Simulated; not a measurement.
# Calculated electric field gradients for Ta₅N₆

The cell is a structure deposited in the COD, ions relaxed with PBE at fixed cell.

Space group P6_3/mcm (No. 193); a = 5.1760, c = 10.3530 Å, γ = 120.00°.

```
site  Wyckoff  site symmetry       x       y       z
 Ta1       4d            3.2  0.3333  0.6667  0.0000
 Ta5       6g            m2m  0.3248  0.0000  0.2500
   N      12k            ..m  0.3377  0.0000  0.6215
```

One atom of each set is listed.

The numbers come from a DFT calculation (LDA, plane waves and PAW, scalar-relativistic, 420 eV cutoff, Γ-centred 8×8×4 k-points, Fermi–Dirac smearing 0.05 eV).

C_Q = eQV_zz/h, which is 24.18 MHz for Q = 1 b and V_zz = 10²¹ V/m²; η = (V_xx − V_yy)/V_zz.

¹⁸¹Ta: I = 7/2, Q = 3170 mb; ¹⁴N: I = 1, Q = 20.44 mb. Nuclear quadrupole moments: year-2017 set (Pyykkö).

```csv
site,atoms,first shell,V_zz (10²¹ V/m²),η,C_Q (MHz)
Ta1,4,6 N at 2.13 Å,-0.051,0.00,-3.92
Ta5,6,6 N at 2.17–2.20 Å,-9.32,0.11,-714
N,12,5 Ta at 2.13–2.20 Å,0.75,0.93,0.371
```

An axis of threefold or higher order runs through Ta1, so V_zz lies along it and η is zero.

At this cell the LDA pressure is -8 GPa, so with LDA the cell would shrink if it were relaxed. The largest force is 0.3 eV/Å, so the atoms aren't at the calculated equilibrium and relaxing them would move these values. With no gap above 0.1 eV, as in a metal, the gradients converge slowly in k; expect changes of a tenth or more on a denser mesh. Without spin–orbit coupling the gradients at and beside Ta can be off by some per cent, at some sites by more. Where η is near 1 the sign of V_zz means little.

Hardware: 4 threads of AMD EPYC 9R45 (Zen 5) (x86_64; 16 cores open to the job, memory cap 8.0 GiB, no GPU), a shared host with a load of 0.5 a core. Wall time 8.4 s, CPU time 29 s, peak memory 1.3 GiB.
